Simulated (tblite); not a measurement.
# How the settings of tblite move a run on CaSe

Simulated with tblite 0.8.0. This is a test of settings. The cell was built from a prototype and was relaxed with r2SCAN in plane waves (unnamed code). Not every such cell is a known phase. All runs are without spin polarisation.

The symmetry is F-43m (No. 216, cubic); conventional cell a = 6.559 Å, 35.27 Å³ an atom. Ca is surrounded by 4 Se at 2.84 Å; Se is surrounded by 4 Ca at 2.84 Å.

The base run uses GFN2-xTB on a cluster of 64 atoms.

```python
import json
from ase import Atoms
from ase.build import make_supercell
from ase.units import Bohr, GPa, Hartree
from tblite.interface import Calculator

atoms = Atoms(['Ca', 'Se'],
              cell=[[0.0, 3.27956137, 3.27956137], [3.27956137, 0.0, 3.27956137], [3.27956137, 3.27956137, 0.0]],
              scaled_positions=[[0.0, 0.0, 0.0], [0.25, 0.25, 0.25]],
              pbc=True)
cluster = make_supercell(atoms, [[-2, 2, 2], [-2, -2, 2], [2, -2, 2]])
calc = Calculator('GFN2-xTB', cluster.numbers, cluster.positions / Bohr, lattice=cluster.cell[:] / Bohr, periodic=cluster.pbc)
calc.set('temperature', 0.02 / Hartree)
calc.set('max-iter', 150)
res = calc.singlepoint()
levels = res.get('orbital-energies') * Hartree
nv = round(res.get('orbital-occupations').sum() / 2)
cells = len(cluster) // len(atoms)
out = {'energy_per_cell': res.get('energy') * Hartree / cells, 'homo': levels[nv - 1], 'lumo': levels[nv],
       'stress': (-res.get('virial') * Hartree / cluster.get_volume() / GPa).tolist(), 'charges': res.get('charges')[:len(atoms)].tolist(), 'electrons': 2 * nv / cells}
json.dump(out, open('results.json', 'w'))
for key, value in out.items():
    print(key, value)
```

Command: `python run.py`. It took 5.8 s on 1 thread of Arm Neoverse V1, on a shared host, peak memory 0.13 GiB.

It converged with a gap of 2.11 eV and a pressure of -1.29 GPa (positive in compression). xTB was fitted to molecules, so gaps, charges and pressures of solids can be far off.

Each further run moved one setting: temperature (electronic temperature in eV); accuracy (scale of the thresholds); mixer-damping (damping of the charge mixer); charge (charge of the whole cluster); cluster (size of the cluster in conventional cells). Changes are from the base run, which isn't itself converged in every setting; energies of another Hamiltonian, functional, basis or charge aren't compared, and those at a high electronic temperature are mostly its entropy term.

```tsv
setting	how it ended	gap change (eV)	energy change (meV/atom)	pressure change (GPa)	time (s)
temperature = 0.001	converged	0.00	0.0	0.00	5.7
accuracy = 0.01	converged	0.00	0.0	0.00	6.6
mixer-damping = 0.7	converged	0.00	0.0	0.00	5.6
charge = -2.0 (poor on purpose)	converged	–	–	–	5.9
cluster = 1x1x1 (poor on purpose)	converged	-0.48	257.4	-0.39	1.2
```

temperature = 0.001 changes nothing that matters here. accuracy = 0.01 changes nothing that matters here. mixer-damping = 0.7 changes nothing that matters here.

Spin-orbit coupling is left out.
